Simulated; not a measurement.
**Relaxing ruthenium (simple cubic)**

These are results of DFT, PBE, plane waves (420 eV) with PAW, scalar-relativistic, not measurements.

k-point mesh 13×13×13, Fermi-Dirac smearing 0.05 eV, starting moments 1.00 μB. Cell and atoms relax.

Starting structure:

```yaml
crystal:
  lattice:
    - [2.4462764308, 0.0, 0.0]
    - [0.0, 2.4462764308, 0.0]
    - [0.0, 0.0, 2.4462764308]
  atoms:
    - { symbol: Ru, position: [0.0, 0.0, 0.0], spin: 1.0 }
hamiltonian:
  xc: pbe
  pseudopotentials:
    kind: paw
    paw:
      Ru: "pseudopotentials/Ru.paw"
basis:
  ecutwfc: 420
  fft_grid_basis: typed
kpoints:
  mp_grid: { grid: [13, 13, 13], shift: [0, 0, 0] }
magnetization:
  spin_polarized: true
scf:
  occupations: { method: fermi_dirac, width: 0.05 }
relax:
  max_steps: 60
  f_tol: 0.01
  cell: {}
output:
  write_density: true
  write_potential: true
  elf: true
  volumetric_format: npy
```

Task: The pressure at the start is 20.8 GPa. By how much does the volume change?

Result: From 14.64 to 15.83 Å³ per atom, 8.1 %. The final cell has a = 2.511 Å.

Task: How much energy does the relaxation gain?

Result: 71.7 meV per atom.

Path of the relaxation (the plane waves are chosen anew near the end, which can shift the energy a little):

```tsv
step	E − E(final) (meV/atom)	V (Å³/atom)	P (GPa)	max force (eV/Å)
0	71.75	14.639	20.81	0.000
1	11.54	16.345	-6.57	0.000
2	0.68	15.900	-0.96	0.000
3	0.44	15.827	0.06	0.000
4	0.44	15.831	0.00	0.000
5	0.00	15.831	-0.03	0.000
```

Task: Which magnetic state does it end in?

Result: non-magnetic.

Run time: a run of the PBE relaxation behind this took 7.5 s (wall time) on 2 threads of Arm Neoverse V2, with a peak memory of 0.28 GiB. Command: `dft run input.yaml --threads 2 --pin off --max-ram 6144MiB --backend cpu --events-out ev --progress --plain --runs-dir out`. The host was shared, so the time is rough. The program was a development build.
